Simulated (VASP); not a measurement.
The system is CrTe2.

```
Cr Te
1.0
     3.81000    0.00000    0.00000
    -1.90500    3.29956    0.00000
     0.00000    0.00000    6.13000
Cr Te
1 2
Direct
  0.00000 0.00000 0.00000
  0.33333 0.66667 0.25300
  0.66667 0.33333 0.74700
```

The cell was built by a generator and isn't the measured one.

```yaml
Program: VASP 6.6.1
Task: relaxation of cell and atoms
Functional: PBE
Potentials_or_basis: VASP PAW PBE potentials, release 64 (Cr_pv, Te)
Cutoff: 600 eV
k_mesh: 12 × 12 × 8
Occupations: fermi-dirac, width 0.05 eV
Spin: collinear spin, ferromagnetic start
Starting_moments: "[3.0, 0.0, 0.0] μB"
Hubbard_terms: Cr d U = 4 eV
```

At the start: pressure 5.0 GPa; volume 25.69 Å³/atom.

**Question.** How do energy, volume and symmetry change on relaxing?

**Answer.** Over 12 steps the energy falls by 35.7 meV/atom and the volume is 28.16 Å³/atom (+9.6 %); space group P-3m1 (No. 164, to 0.05 Å); moment 2.89 μB per cell.

Step by step:
```csv
step,energy change (eV),largest force (eV/Å),pressure (GPa),volume (Å³)
1,0.0000,0.4850,5.05,77.06
2,-0.0823,0.3221,-1.65,86.44
3,-0.1008,0.1077,0.05,83.39
4,-0.1008,0.0978,0.14,83.26
5,-0.1027,0.0799,0.14,83.44
6,-0.1062,0.0268,0.09,83.97
7,-0.1051,0.0683,0.06,85.00
8,-0.1070,0.0127,0.07,84.40
9,-0.1070,0.0099,0.08,84.37
10,-0.1069,0.0162,-0.06,84.70
11,-0.1070,0.0041,-0.04,84.55
12,-0.1070,0.0005,0.00,84.49
```

Final structure:
```cif
data_structure
_symmetry_space_group_name_H-M 'P 1'
_symmetry_Int_Tables_number 1
_cell_length_a 3.9742
_cell_length_b 3.9742
_cell_length_c 6.1767
_cell_angle_alpha 90.000
_cell_angle_beta 90.000
_cell_angle_gamma 120.000
_cell_volume 84.49
loop_
_atom_site_label
_atom_site_type_symbol
_atom_site_fract_x
_atom_site_fract_y
_atom_site_fract_z
_atom_site_occupancy
Cr1 Cr 0.00000 0.00000 0.00000 1
Te1 Te 0.33333 0.66667 0.25099 1
Te2 Te 0.66667 0.33333 0.74901 1
```

Caveat: this functional lacks dispersion, which binds the layers, so the pressure and a relaxed spacing across them are unreliable; a cell with one magnetic atom can't hold antiferromagnetic order, which such compounds often take; the U is typed as a test and isn't derived for this compound.

Timing: the PBE+U cell relaxation behind this (3 atoms in its input) took 34 min on one MPI rank of Intel Xeon 6975P-C (Granite Rapids). Launch command: `mpirun -np 1 vasp_std > vasp.out`. The host was shared, so the time is rough.
